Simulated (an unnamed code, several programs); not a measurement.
Zincblende SnS, relaxed with r2SCAN in the unnamed code (plane waves, PAW): it is cubic, F-43m (No. 216); a = 6.480 Å in the conventional setting, 34.02 Å³ an atom. Sn has 4 S at 2.81 Å; S has 4 Sn at 2.81 Å. The cell was then scaled with its shape and fractional coordinates held. Simulation only: spin-unpolarised, and no claim that this is the phase found in nature.

| V (Å³/atom) | E (meV/atom) |
| --- | --- |
| 31.975 | 15.92 |
| 32.996 | 3.78 |
| 34.016 | 0.00 |
| 36.057 | 13.42 |

Q: Pass a cubic E = c₀ + c₁u + c₂u² + c₃u³, with u = V − 33.761 Å³, through these points.

A: c₀ = 0.22, c₁ = -1.775, c₂ = 3.644, c₃ = -0.1595 (meV and Å³).

Q: Where is the minimum, and what bulk modulus follows?

A: dE/du = 0 at u = +0.248, so V₀ = 34.01 Å³. B = V₀ d²E/dV² = 34.01 × (2c₂ + 6c₃u) = 34.01 × 7.050 = 240 meV/Å³, and 1 meV/Å³ is 0.16022 GPa: 38 GPa. A third-order Birch-Murnaghan fit to all five points gives 34.01 Å³ and 38 GPa.

Q: Predict the energy and the pressure at the withheld volume, 35.037 Å³.

A: With u = +1.276: E ≈ 3.56 meV and P = −dE/dV ≈ -1.08 GPa. The run gives 3.54 meV and, from its stress, -1.08 GPa.

Timing: 5 of the runs behind this (r2SCAN single point; inputs of 2 atoms) took 2.3 to 2.5 s of wall time each (median 2.3 s), on 2 threads of Arm Neoverse V2. Launch command: `dft run input.yaml --threads 2 --pin off --max-ram 2764MiB --backend cpu --events-out ev --progress --plain --runs-dir out`. The hosts were shared, and the unnamed code was a development build.
